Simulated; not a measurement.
Method: DFT PBE, scalar-relativistic, plane waves, PAW. Settings: cutoff 420 eV, Γ-centred meshes spaced at most about 0.3 Å⁻¹, and about 0.25 Å⁻¹ or finer for metals (2π included), Gaussian smearing. No spin polarisation.

All energies are static (0 K, no zero-point motion).

Task: Order these relaxed structures of Si4F by energy, lowest first, with the energy over the lowest of them.
1.

```xyz
5
Lattice="4.8944 0.0000 0.0000 -2.4472 4.2387 0.0000 0.0000 0.0000 5.8338" Properties=species:S:1:pos:R:3 pbc="T T T"
Si    2.4472    0.0000    0.2459
Si   -1.2236    2.1194    0.2459
Si    1.2236    2.1194    0.2459
Si    0.0000    0.0000    5.1764
F     0.0000    0.0000    3.5483
```

2.

```xyz
5
Lattice="5.2322 0.0000 0.0000 -2.6161 4.5312 0.0000 0.0000 0.0000 3.9342" Properties=species:S:1:pos:R:3 pbc="T T T"
Si    0.0000    0.0000    1.9671
Si    2.6161    0.0000    0.0000
Si   -1.3080    2.2656    0.0000
Si    1.3080    2.2656    0.0000
F     0.0000    0.0000    0.0000
```

3.

```xyz
5
Lattice="5.0717 0.0000 0.0000 -2.5358 4.3922 0.0000 0.0000 0.0000 3.8849" Properties=species:S:1:pos:R:3 pbc="T T T"
Si    2.5358    0.0000    0.0000
Si   -1.2679    2.1961    0.0000
Si    1.2679    2.1961    0.0000
Si    0.0000    0.0000    0.0000
F     0.0000    0.0000    1.9424
```

4.

```xyz
10
Lattice="6.9485 0.0000 0.0000 0.0000 4.3601 0.0000 -1.3409 0.0000 7.9340" Properties=species:S:1:pos:R:3 pbc="T T T"
Si    0.7543    0.0000    3.2942
Si    5.0755    2.1801    7.8913
Si    5.7470    0.0000    4.8485
Si   -0.3844    2.1801    2.3277
Si   -0.7959    2.1801    5.8269
Si    5.3942    0.0000    2.5854
Si    1.0469    2.1801    4.3944
Si    5.3834    0.0000    0.1657
F     2.6326    2.1801    4.7679
F     2.5138    0.0000    7.5351
```

5.

```xyz
5
Lattice="-2.7473 2.7473 2.7473 2.7473 -2.7473 2.7473 2.7473 2.7473 -2.7473" Properties=species:S:1:pos:R:3 pbc="T T T"
Si    1.3736    1.3736    1.3736
Si   -1.3736    1.3736    1.3736
Si    1.3736    1.3736   -1.3736
Si    1.3736   -1.3736    1.3736
F     0.0000    0.0000    0.0000
```

Result: 4 (0 meV/atom), 1 (242 meV/atom), 3 (395 meV/atom), 5 (737 meV/atom), 2 (880 meV/atom). Forms: cell 4 Pm; cell 1 P6mm; cell 3 P6/mmm; cell 5 Im-3m; cell 2 P6/mmm. Counting Si atoms around F (those within 1.25 times the shortest such distance or 1.15 times the sum of covalent radii; the shortest distance is added where it exceeds 1.18 times the sum of covalent radii): cell 4 has F 1; cell 1 has F 1; cell 3 has F 2; cell 5 has F 8 from 2.4 Å; cell 2 has F 2. Cell 4 holds Si–Si nets (shortest 2.29 Å); cell 1 holds Si–Si nets (shortest 2.45 Å); cell 3 holds Si–Si nets (shortest 2.54 Å) (bonds between like non-metal atoms; other contacts aren't counted). Origin: cell 1, cell 2, cell 3 and cell 5, invented; cell 4, invented, then shaken at random and relaxed again. Shaken at random and relaxed again, cell 3 falls into cell 4, 0.40 eV/atom lower, so it is a saddle point or a shallow minimum.

Weakly bound directions are ill-defined at this level, which has no dispersion term (Pm, P6mm, P6/mmm at 18.7 Å³/atom), and this can change margins and order among such cells. Cells without such a test can be saddle points. Some candidate types were left out of the draw beforehand, so a known form may be missing.
